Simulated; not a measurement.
## Every step of a relaxation of ZrGe (anti NiAs type)

DFT, PBE, PAW with the program's default frozen-core files, scalar-relativistic; a Γ-centred 11×11×6 k mesh, Fermi–Dirac smearing of 0.05 eV, no spin polarisation. The run relaxes cell and atoms at a target pressure of 110 GPa.

Command: `dft run input.yaml --threads 1 --pin off --max-ram 3584MiB --backend cpu --events-out ev --progress --plain --runs-dir out` It took 37 s on 1 thread of Arm Neoverse V2 (shared host), peak memory 0.4 GiB.

```yaml
crystal:
  lattice:
    - [3.409407767, 0.0, 0.0]
    - [-1.7047038835, 2.9526337381, 0.0]
    - [0.0, 0.0, 5.2845820389]
  atoms:
    - { symbol: Ge, position: [0.0, 0.0, 0.0] }
    - { symbol: Ge, position: [0.0, 0.0, 0.5] }
    - { symbol: Zr, position: [0.3333333333, 0.6666666667, 0.25] }
    - { symbol: Zr, position: [0.6666666667, 0.3333333333, 0.75] }
kpoints:
  mp_grid: { grid: [11, 11, 6] }
scf:
  occupations: { method: fermi_dirac, width: 0.05 }
hamiltonian:
  xc: pbe
  pseudopotentials: { kind: paw }
output:
  forces: true
  stress: true
  eigenvalues: true
  write_density: true
  write_potential: true
  elf: true
  volumetric_format: npy
relax:
  f_tol: 0.005
  max_steps: 40
  cell: { p_target: 110.0, stress_tol: 0.055 }
```

Each step lists its enthalpy F + pV a cell above the last geometry, the pressure, the cell vectors (Å), and Cartesian positions (Å) with forces (eV/Å).

The first step:

```
step 1  dH = 157.11 meV  P = 119.0 GPa
  cell 3.4094 0.0000 0.0000  -1.7047 2.9526 0.0000  0.0000 0.0000 5.2846
  Ge 0.0000 0.0000 0.0000   0.0000 0.0000 0.0000
  Ge 0.0000 0.0000 2.6423   0.0000 0.0000 0.0000
  Zr 0.0000 1.9684 1.3211   0.0000 0.0000 0.0000
  Zr 1.7047 0.9842 3.9634   0.0000 0.0000 0.0000
```

The symmetry of the start is kept and no stability test is made, so the end need not be the stable phase.

Question: Where does the relaxation end, and by which steps?

Answer: After 5 geometries, with conventional a, b, c = 3.547, 3.547, 4.987 Å, at 13.582 Å³/atom (+2.12 % against the start) in space group P6_3/mmc, with a shortest distance of 2.397 Å. The further steps:
```
step 2  dH = 46.76 meV  P = 102.4 GPa
  cell 3.5161 0.0000 0.0000  -1.7580 3.0450 0.0000  0.0000 0.0000 5.1515
  Ge 0.0000 0.0000 0.0000   0.0000 0.0000 0.0000
  Ge 0.0000 0.0000 2.5757   0.0000 0.0000 0.0000
  Zr 0.0000 2.0300 1.2879   0.0000 0.0000 0.0000
  Zr 1.7580 1.0150 3.8636   0.0000 0.0000 0.0000
step 3  dH = 15.36 meV  P = 114.1 GPa
  cell 3.5668 0.0000 0.0000  -1.7834 3.0889 0.0000  0.0000 0.0000 4.8925
  Ge 0.0000 0.0000 0.0000   0.0000 0.0000 0.0000
  Ge 0.0000 0.0000 2.4463   0.0000 0.0000 0.0000
  Zr 0.0000 2.0593 1.2231   0.0000 0.0000 0.0000
  Zr 1.7834 1.0296 3.6694   0.0000 0.0000 0.0000
step 4  dH = 0.35 meV  P = 109.8 GPa
  cell 3.5415 0.0000 0.0000  -1.7708 3.0671 0.0000  0.0000 0.0000 5.0030
  Ge 0.0000 0.0000 0.0000   0.0000 0.0000 0.0000
  Ge 0.0000 0.0000 2.5015   0.0000 0.0000 0.0000
  Zr 0.0000 2.0447 1.2508   0.0000 0.0000 0.0000
  Zr 1.7708 1.0224 3.7523   0.0000 0.0000 0.0000
step 5  dH = 0.00 meV  P = 110.0 GPa
  cell 3.5466 0.0000 0.0000  -1.7733 3.0715 0.0000  0.0000 0.0000 4.9871
  Ge 0.0000 0.0000 0.0000   0.0000 0.0000 0.0000
  Ge 0.0000 0.0000 2.4936   0.0000 0.0000 0.0000
  Zr 0.0000 2.0477 1.2468   0.0000 0.0000 0.0000
  Zr 1.7733 1.0238 3.7403   0.0000 0.0000 0.0000
step 6  dH = -1.41 meV  P = 110.0 GPa  (same geometry on a basis chosen anew; earlier energies don't compare to the last digit)
  cell 3.5466 0.0000 0.0000  -1.7733 3.0715 0.0000  0.0000 0.0000 4.9871
  Ge 0.0000 0.0000 0.0000   0.0000 0.0000 0.0000
  Ge 0.0000 0.0000 2.4936   0.0000 0.0000 0.0000
  Zr 0.0000 2.0477 1.2468   0.0000 0.0000 0.0000
  Zr 1.7733 1.0238 3.7403   0.0000 0.0000 0.0000
```
